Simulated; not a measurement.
The calculation used DFT PBE, scalar-relativistic, plane waves, PAW. Settings: cutoff 420 eV, Γ-centred meshes spaced at most about 0.3 Å⁻¹ (2π included), Gaussian smearing. No spin polarisation.

All energies are static (0 K, no zero-point motion).

Compare these two cells of Mg3Cd2S5, each relaxed at this level.

A.

```
CELL_PARAMETERS angstrom
-2.04999 2.04999 14.40683
2.04999 -2.04999 14.40683
2.04999 2.04999 -14.40683
ATOMIC_POSITIONS crystal
Mg 0.70182 0.70182 0.00000
Mg 0.29818 0.29818 0.00000
Mg 0.50000 0.50000 0.00000
Cd 0.89907 0.89907 0.00000
Cd 0.10093 0.10093 0.00000
S 0.34590 0.84590 0.50000
S 0.95226 0.45226 0.50000
S 0.54774 0.04774 0.50000
S 0.15410 0.65410 0.50000
S 0.75000 0.25000 0.50000
```

B.

```
CELL_PARAMETERS angstrom
-1.89033 1.89033 13.39423
1.89033 -1.89033 13.39423
1.89033 1.89033 -13.39423
ATOMIC_POSITIONS crystal
Mg 0.59675 0.59675 0.00000
Mg 0.40325 0.40325 0.00000
Mg 0.00000 0.00000 0.00000
Cd 0.19839 0.19839 0.00000
Cd 0.80161 0.80161 0.00000
S 0.69661 0.69661 0.00000
S 0.30339 0.30339 0.00000
S 0.90378 0.90378 0.00000
S 0.50000 0.50000 0.00000
S 0.09622 0.09622 0.00000
```

Question: Which is lower in energy, and by how much?

Answer: A is lower, by 61 meV/atom. A has Mg and Cd ordered on zinc blende sites, space group I-4m2 (No. 119), 24.2 Å³/atom and a gap of 2.22 eV on its mesh; B has Mg and Cd ordered on rock salt sites, space group I4/mmm (No. 139), 19.1 Å³/atom and a gap of 1.04 eV. Counting S atoms around Cd and Mg (those within 1.25 times the shortest such distance or 1.15 times the sum of covalent radii, 1.27 where that leaves under three), A has Mg 4, Cd 4 and B has Mg 6, Cd 6. The lower one is the more open, so pressure narrows the difference. In A, around Mg on a site of symmetry 2mm lie 4 S at 2.47–2.48 Å; Cd is surrounded by 4 S at 2.56 Å; around S on a site of symmetry 2mm lie 2 Mg at 2.47 Å and 2 Cd at 2.56 Å; 3 more sites not described. In B, Mg on a site of symmetry 4mm has 6 S at 2.59–2.67 Å; Cd has 6 S at 2.67–2.81 Å; S on a site of symmetry 4mm is surrounded by 5 Cd at 2.67–2.81 Å and 1 Mg at 2.67 Å; 3 more sites not described. Both come from invented guesses. Shaken at random and relaxed again, A came back. Shaken at random and relaxed again, B came back.

Kohn–Sham gaps at this level usually fall short of measured ones.
